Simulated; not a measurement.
## Cd started on a Si site and a Si vacancy, 5.65 Å apart on the ideal sites in β-Si3N4, 41 atoms, charge −1 (first site at 0.232, 0.406, 0.417 in fractions of the cell)

All numbers come from an electronic-structure code (PAW, plane waves, no spin–orbit coupling) at the single k point (¼, ¼, ¼) without its symmetry partners. The atoms were relaxed with PBEsol in a fixed cell; other functionals are single points on those atoms unless said otherwise. The valence top and gap of the host come from its small cell on a dense mesh, with the band extrema sought between the mesh points, lined up by the mean potential, PBEsol gap 4.19 eV, r²SCAN gap 4.98 eV. The charge correction uses an assumed dielectric constant of 8.

Cell: a = 7.625 Å, b = 7.625 Å, c = 8.731 Å, α = 90.00°, β = 90.00°, γ = 120.00°.

Nearest atoms after relaxation, from the placed atom (for vacancies from the middle of the vacant sites): N at 2.03 Å, N at 2.04 Å, N at 2.05 Å, N at 2.07 Å, N at 2.94 Å, Si at 2.95 Å, Si at 2.97 Å, Si at 2.97 Å.

Chemical potentials μ are those of reference phases of the elements at zero temperature by the same functional (the usual solids, diamond for C, grey Sn, and the molecules H2, N2, O2, F2, Cl2, Br2 and S8).

| functional | E(defect) − E(host) − Σ nμ + q·E_VBM (eV) | monopole (eV) | alignment (eV) | formation energy at E_F = VBM (eV) | moment (μB) | wall time, shared host |
| --- | --- | --- | --- | --- | --- | --- |
| PBEsol | 20.47 | 0.33 | -0.11 | 20.69 | 5.0 | 2.1 min on NVIDIA H100 (relaxation) |
| r²SCAN | 21.03 | 0.33 | -0.09 | 21.27 | 5.0 | 28 s on NVIDIA H100 |

r²SCAN one-electron levels near the gap (the ten most localised at most), from the host's valence top, not corrected for the charge's images:

```
level (eV)  spin  filling  atoms sharing it  element of the atom with most weight
     -0.20  down     0.00              10.6                                     N
     -0.10  down     0.00               9.1                                     N
      0.48  down     0.00               3.2                                     N
      0.69  down     0.00               4.5                                     N
      0.90  down     0.00               3.9                                     N
```

The charge may sit partly in a band of the host, at the cell's one k point and not at the band edge; then the formation energy is too high and the charge correction doesn't apply as it stands.

PBEsol tends to spread a hole over several anions where a hybrid would trap it on one, and single points on PBEsol atoms lack that distortion.

All elements are taken at their own reference at once; growth conditions shift these energies, within the limits that competing phases set.

One k point and a cell of this size can leave errors of several tenths of an eV in such numbers.
